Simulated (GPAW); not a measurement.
# CuO (Pm-3m) in GPAW: a series of runs, part 2 of 2

GPAW 26.7.0.

## 4. Relaxation of cell and atoms, revPBE

Contents of run.py:

```python
from ase.filters import FrechetCellFilter
from ase.io import read, write
from ase.optimize import BFGS
from gpaw import GPAW, PW

atoms = read('CuO.xyz')

calc = GPAW(mode=PW(800),
            xc='revPBE',
            kpts={'size': (10, 10, 10), 'gamma': True},
            occupations={'name': 'fermi-dirac', 'width': 0.05},
            nbands=19,
            convergence={'density': 1e-05, 'energy': 1e-05},
            maxiter=150,
            txt='gpaw.txt')
atoms.calc = calc
opt = BFGS(FrechetCellFilter(atoms), trajectory='relax.traj', logfile='-')
done = opt.run(fmax=0.02, steps=60)
calc.write('gs.gpw')
write('result.traj', atoms)
print('Converged:', done)
print('Cell:', atoms.cell.cellpar().round(4))
print('Volume:', round(atoms.get_volume(), 4))
print(atoms.get_scaled_positions().round(5))
```

Contents of CuO.xyz:

```xyz
2
Lattice="2.5525506100 0.0000000000 0.0000000000 0.0000000000 2.5525506100 0.0000000000 0.0000000000 0.0000000000 2.5525506100" Properties=species:S:1:pos:R:3 pbc="T T T"
Cu     0.0000000000      0.0000000000      0.0000000000
O      1.2762753050      1.2762753050      1.2762753050
```

Potentials or basis: the program's PAW data sets (release 1.2.1) made for this functional, pw.

Command:

```
$ OMP_NUM_THREADS=1 python run.py
```

gpaw.txt:

```text
__  _  _
 | _ |_)|_||  |
 |__||  | ||/\| - 26.7.0

Input parameters:
  mode=PW(ecut=800.0),
  convergence={'density': 1e-05, 'energy': 1e-05},
  kpts=MonkhorstPack(size=(10, 10, 10), gamma=True),
  maxiter=150,
  nbands=19,
  occupations=Occupations(name='fermi-dirac', width=0.05),
  xc=XC(name='revPBE')

Diagonalizing LCAO Hamiltonian
Converting LCAO to pw mode
   .-----.
  /|     |
 * |     |
 | .-O---.
 |/     /
 Cu----*

Atoms  # Å, Bohr magnetons
|   | symbol |        x |        y |        z |    initial magnetic moments |
|---|--------|----------|----------|----------|-----------------------------|
| 0 |     Cu | 0.000000 | 0.000000 | 0.000000 | ( 0.0000,  0.0000,  0.0000) |
| 1 |      O | 1.276275 | 1.276275 | 1.276275 | ( 0.0000,  0.0000,  0.0000) |

Unit cell  # Å
| periodic |        x |        y |        z |  lengths |    angles |
|----------|----------|----------|----------|----------|-----------|
|      yes | 2.552551 | 0.000000 | 0.000000 | 2.552551 | 90.000000 |
|      yes | 0.000000 | 2.552551 | 0.000000 | 2.552551 | 90.000000 |
|      yes | 0.000000 | 0.000000 | 2.552551 | 2.552551 | 90.000000 |
[... 244 lines left out ...]
Stress tensor  # eV/Ang^3
|         x |         y |         z |
|-----------|-----------|-----------|
| -0.171355 |  0.000000 |  0.000000 |
|  0.000000 | -0.171355 |  0.000000 |
|  0.000000 |  0.000000 | -0.171355 |
[... 290 lines left out ...]
|---|--------|----------|-----------|-----------|-----------------------------|
| 0 |     Cu | 0.000000 | -0.000000 | -0.000000 | ( 0.0000,  0.0000,  0.0000) |
| 1 |      O | 1.324837 |  1.324837 |  1.324837 | ( 0.0000,  0.0000,  0.0000) |

Unit cell  # Å
| periodic |         x |         y |        z |  lengths |    angles |
|----------|-----------|-----------|----------|----------|-----------|
|      yes |  2.649674 | -0.000000 | 0.000000 | 2.649674 | 90.000000 |
|      yes |  0.000000 |  2.649674 | 0.000000 | 2.649674 | 90.000000 |
|      yes | -0.000000 |  0.000000 | 2.649674 | 2.649674 | 90.000000 |

Number of symmetries: 48
Symmetry operations  # r_c * U_cc + t_c -> r_c
|    | kind |            matrix            |
|----|------|------------------------------|
|  0 |  E   |  1, 0, 0,  0, 1, 0,  0, 0, 1 |
|  1 |  σ   |  1, 0, 0,  0, 1, 0,  0, 0,-1 |
|  2 |  σ   |  1, 0, 0,  0, 0, 1,  0, 1, 0 |
|  3 |  C4  |  1, 0, 0,  0, 0, 1,  0,-1, 0 |
|  4 |  C4  |  1, 0, 0,  0, 0,-1,  0, 1, 0 |
|  5 |  σ   |  1, 0, 0,  0, 0,-1,  0,-1, 0 |
|  6 |  σ   |  1, 0, 0,  0,-1, 0,  0, 0, 1 |
|  7 |  C2  |  1, 0, 0,  0,-1, 0,  0, 0,-1 |
|  8 |  σ   |  0, 1, 0,  1, 0, 0,  0, 0, 1 |
[... 237 lines left out ...]
Forces  # eV/Ang
|        x |        y |        z |
|----------|----------|----------|
| -0.00000 | -0.00000 | -0.00000 |  # Cu   0
|  0.00000 | -0.00000 |  0.00000 |  # O    1

Interpolating wave functions to new cell

           O

       Cu

Atoms  # Å, Bohr magnetons
|   | symbol |         x |         y |         z |    initial magnetic moments |
|---|--------|-----------|-----------|-----------|-----------------------------|
| 0 |     Cu | -0.000000 | -0.000000 | -0.000000 | ( 0.0000,  0.0000,  0.0000) |
| 1 |      O |  1.330666 |  1.330666 |  1.330666 | ( 0.0000,  0.0000,  0.0000) |

Unit cell  # Å
| periodic |        x |        y |        z |  lengths |    angles |
|----------|----------|----------|----------|----------|-----------|
|      yes | 2.661332 | 0.000000 | 0.000000 | 2.661332 | 90.000000 |
|      yes | 0.000000 | 2.661332 | 0.000000 | 2.661332 | 90.000000 |
|      yes | 0.000000 | 0.000000 | 2.661332 | 2.661332 | 90.000000 |
[... 249 lines left out ...]
Forces  # eV/Ang
|        x |        y |        z |
|----------|----------|----------|
|  0.00000 |  0.00000 |  0.00000 |  # Cu   0
| -0.00000 | -0.00000 | -0.00000 |  # O    1

# Writing to gs.gpw (mode='')
```

Results:

```yaml
Free_energy: -8.0314 eV
Relaxed_volume: 9.42 Å³/atom
Relaxed_cell: a = 2.661 Å, b = 2.661 Å, c = 2.661 Å, α = 90.00°, β = 90.00°, γ = 90.00°
Space_group_after_relaxing_to_0.05_Å: Pm-3m (No. 221)
Energy_gained_by_relaxing: 89.8 meV/atom
Ionic_steps: 4
Pressure_after_relaxing: 0.3 GPa
Band_gap_on_the_k_mesh: none (metal or under the smearing width)
```

Step by step:
```tsv
step	energy change (eV)	largest force (eV/Å)	pressure (GPa)	volume (Å³)
1	0.0000	0.0000	27.45	16.63
2	-0.0772	0.0000	19.37	17.15
3	-0.1766	0.0000	2.48	18.60
4	-0.1796	0.0000	0.31	18.85
```

Final structure:
```
Cu O
1.0
     2.66133    0.00000    0.00000
     0.00000    2.66133    0.00000
     0.00000    0.00000    2.66133
Cu O
1 1
Direct
  0.00000 0.00000 0.00000
  0.50000 0.50000 0.50000
```

Levels at points of the mesh, in eV from the Fermi level:
```tsv
k point	band 6	band 7	band 8	band 9	band 10	band 11	band 12	band 13
(0.00, 0.00, 0.00)	-1.71	-1.51	-1.51	-1.51	0.64	15.60	15.60	19.35
(0.50, 0.00, 0.00)	-1.46	-1.07	0.39	0.39	6.34	7.69	17.51	17.51
(0.50, 0.50, 0.00)	-1.92	-1.92	-1.10	-0.82	5.17	11.18	11.18	16.89
(0.50, 0.50, 0.50)	-1.08	0.29	0.29	0.29	7.07	7.07	7.07	12.69
```

Caveat: with this Cu data set, volumes or pressures lay over 1.5 % or 2 GPa off other programs in two to four cells of ten; the real-space grid changes only in steps as the cell moves; an odd number of electrons without spin polarisation forces a metal; a magnetic or distorted state may lie lower; the run has no spin polarisation; semilocal functionals often make such compounds metallic where correlation or magnetic order opens a gap, which also shifts bond lengths. With open d or f shells a metallic result of revPBE can be an artefact of self-interaction; +U or a hybrid may open a gap.

## 5. Relaxation of cell and atoms, PBEsol

Changes to run.py since step 4:

```diff
@@ -3,3 +3,5 @@
 from ase.optimize import BFGS
-from gpaw import GPAW, PW
+from gpaw import GPAW, PW, setup_paths
+
+setup_paths.insert(0, '.')
 
@@ -8,3 +10,3 @@
 calc = GPAW(mode=PW(800),
-            xc='revPBE',
+            xc='PBEsol',
             kpts={'size': (10, 10, 10), 'gamma': True},
```

CuO.xyz is that of step 4.

Potentials or basis: PAW data sets generated in the run's folder for this functional, pw.

Command:

```
$ gpaw-setup -f PBEsol Cu O
$ OMP_NUM_THREADS=1 python run.py
```

Results (log left out):

| Item | Value |
| --- | --- |
| Free energy | -9.6973 eV |
| Relaxed volume | 8.75 Å³/atom |
| Relaxed cell | a = 2.596 Å, b = 2.596 Å, c = 2.596 Å, α = 90.00°, β = 90.00°, γ = 90.00° |
| Space group after relaxing (to 0.05 Å) | Pm-3m (No. 221) |
| Energy gained by relaxing | 17.3 meV/atom |
| Ionic steps | 4 |
| Pressure after relaxing | 0.0 GPa |
| Band gap on the k mesh | none (metal or under the smearing width) |

Step by step:
```tsv
step	energy change (eV)	largest force (eV/Å)	pressure (GPa)	volume (Å³)
1	0.0000	0.0000	11.79	16.63
2	-0.0149	0.0000	8.49	16.85
3	-0.0343	0.0000	0.54	17.46
4	-0.0345	0.0000	0.02	17.50
```

Final structure:
```
CELL_PARAMETERS angstrom
2.59627 0.00000 0.00000
0.00000 2.59627 0.00000
0.00000 0.00000 2.59627
ATOMIC_POSITIONS crystal
Cu 0.00000 0.00000 0.00000
O 0.50000 0.50000 0.50000
```

Levels at points of the mesh, in eV from the Fermi level:
| k point | band 6 | band 7 | band 8 | band 9 | band 10 | band 11 | band 12 | band 13 |
| --- | --- | --- | --- | --- | --- | --- | --- | --- |
| (0.00, 0.00, 0.00) | -1.95 | -1.66 | -1.66 | -1.66 | 0.91 | 15.76 | 15.76 | 20.14 |
| (0.50, 0.00, 0.00) | -1.60 | -1.15 | 0.44 | 0.44 | 6.56 | 8.19 | 17.62 | 17.94 |
| (0.50, 0.50, 0.00) | -2.15 | -2.15 | -1.18 | -0.94 | 5.28 | 11.59 | 11.59 | 17.35 |
| (0.50, 0.50, 0.50) | -1.14 | 0.34 | 0.34 | 0.34 | 6.90 | 6.90 | 6.90 | 13.52 |

Caveat: with this Cu data set, volumes or pressures lay over 1.5 % or 2 GPa off other programs in two to four cells of ten; the real-space grid changes only in steps as the cell moves; an odd number of electrons without spin polarisation forces a metal; a magnetic or distorted state may lie lower; the run has no spin polarisation; semilocal functionals often make such compounds metallic where correlation or magnetic order opens a gap, which also shifts bond lengths.

## 6. Summary

```tsv
level	potentials or basis	eigensolver	gap on the mesh (eV)	pressure (GPa)	relaxed volume (Å³/atom)
BLYP	PAW data sets generated in the run's folder for this functional, pw	davidson	none	0.0	9.61
TPSS	GPAW PAW data sets (gpaw-data 1.2.1), pw	davidson	none	0.1	8.86
revPBE	the program's PAW data sets (release 1.2.1) made for this functional, pw	-	none	0.3	9.42
PBEsol	PAW data sets generated in the run's folder for this functional, pw	-	none	0.0	8.75
```

Alike in all rows: task relaxation of cell and atoms; no spin polarisation; cell relaxed; k mesh 10 × 10 × 10; cutoff (eV) 800; smearing fermi-dirac 0.05 eV.

Caveats: with this Cu data set, volumes or pressures lay over 1.5 % or 2 GPa off other programs in two to four cells of ten; the real-space grid changes only in steps as the cell moves; an odd number of electrons without spin polarisation forces a metal; a magnetic or distorted state may lie lower; the run has no spin polarisation; semilocal functionals often make such compounds metallic where correlation or magnetic order opens a gap, which also shifts bond lengths; the volume moved by over 15 % at a fixed basis, so the end points are rough (some runs).

Total energies depend on the potentials used, so only differences within one code and one set of settings carry meaning.
